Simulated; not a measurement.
**Trial structures of NbAl2F3: starts and ends**

Computed with DFT PBE, scalar-relativistic, plane waves, PAW. All cells share a 420 eV cutoff and Γ-centred k meshes spaced at most about 0.3 Å⁻¹ (about 0.25 or finer for metals, 2π included). Collinear spin in cells that started with moments and kept them past the coarse steps, no spin elsewhere.

Each guess was relaxed in cell and atoms at zero pressure, within the symmetry of its start. All energies are static (0 K, no zero-point motion). Coordination counts F atoms around Al and Nb (those within 1.25 times the shortest such distance or 1.15 times the sum of covalent radii, 1.27 where that leaves under three; a plus sign parts nearer from farther groups; the shortest distance is added where it exceeds 1.18 times the sum of covalent radii; a slash parts the counts of unlike sites).

```csv
guess,made from,start group,V start (Å³/atom),end group,V end (Å³/atom),coordination at the end,gap on mesh (eV),largest moment (μB),E over the lowest end (meV/atom)
1,random cell,P-6m2,14.8,?,?,?,?,?,?
2,random cell,I4/mmm,16.5,I4/mmm,14.8,"Nb 2, Al 4 from 2.2 Å",0,-,860
3,CsAu3Se2 type,P-3m1,14.4,P-3m1,17.6,"Nb 12 from 3.5 Å, Al 3",0,2.7,154
4,Tb2AlFe3 type,R-3m,13.5,R-3m,13.6,"Nb 6, Al 3",0,-,0
5,Ce2NiGe3 type,P-6m2,13.1,P-6m2,14.1,"Nb 3, Al 6+3 from 2.6 Å",0,-,680
6,DyB2Ir3 type,P6/mmm,13.1,P6/mmm,13.2,"Nb 12 from 3.1 Å, Al 6 from 2.3 Å",0,-,588
```

Guess 1 as it starts:

```
CELL_PARAMETERS angstrom
4.30722 0.00000 0.00000
-2.15361 3.73016 0.00000
0.00000 0.00000 5.53126
ATOMIC_POSITIONS crystal
Al 0.33333 0.66667 0.50000
Al 0.00000 0.00000 0.50000
Nb 0.00000 0.00000 0.00000
F 0.33333 0.66667 0.14817
F 0.33333 0.66667 0.85183
F 0.66667 0.33333 0.00000
```

Question: Predict the end of this guess and its energy over the lowest end.

Answer: It ends in space group P-6m2 (No. 187), with a = 4.242 Å, c = 6.025 Å, 15.6 Å³/atom and no gap, with moments up to 1.3 μB. It lies 0.45 eV/atom over the lowest end, above guess 3 and below guess 6. Counting F atoms around Al and Nb, this end has Nb 3+6, Al 2/6 from 3.1 Å and the lowest (guess 4) has Nb 6, Al 3.

```yaml
crystal:
  lattice:
    - [4.24175, 0.00000, 0.00000]
    - [-2.12087, 3.67346, 0.00000]
    - [0.00000, 0.00000, 6.02467]
  atoms:
    - { symbol: Al, position: [0.33333, 0.66667, 0.50000] }
    - { symbol: Al, position: [0.00000, 0.00000, 0.50000] }
    - { symbol: Nb, position: [0.00000, 0.00000, 0.00000] }
    - { symbol: F, position: [0.33333, 0.66667, 0.18817] }
    - { symbol: F, position: [0.33333, 0.66667, 0.81183] }
    - { symbol: F, position: [0.66667, 0.33333, 0.00000] }
```

Energies over the elements count from the elements' standard structures at the same level (F₂ as a molecule), with no fitted energy shifts.

Question: Is the lowest end bound against the elements?

Answer: Yes: its formation energy is −1.43 eV/atom. A negative formation energy is needed for stability but isn't enough: competing phases decide.

A magnetic state wasn't ruled out in cells without spin, among them R-3m, P6/mmm, P-6m2 at 14.1 Å³/atom, I4/mmm. The magnetic state reached may not be the lowest. Cells relaxed within their symmetry can be saddle points. A lower structure may well exist outside this small set. Some structure types and database cells were kept out of the candidates from the start, so a known form may be missing.

Cost: 6 of the runs behind this (PBE cell relaxation; inputs of 6 atoms) took 70 s to 9.9 min of wall time each (median 1.8 min), on one thread of Arm Neoverse V1. Launch command: `dft run input.yaml --threads 1 --pin off --max-ram 2560MiB --backend cpu --events-out ev --progress --plain --runs-dir out`. The hosts were shared with other jobs. The program was a development build.
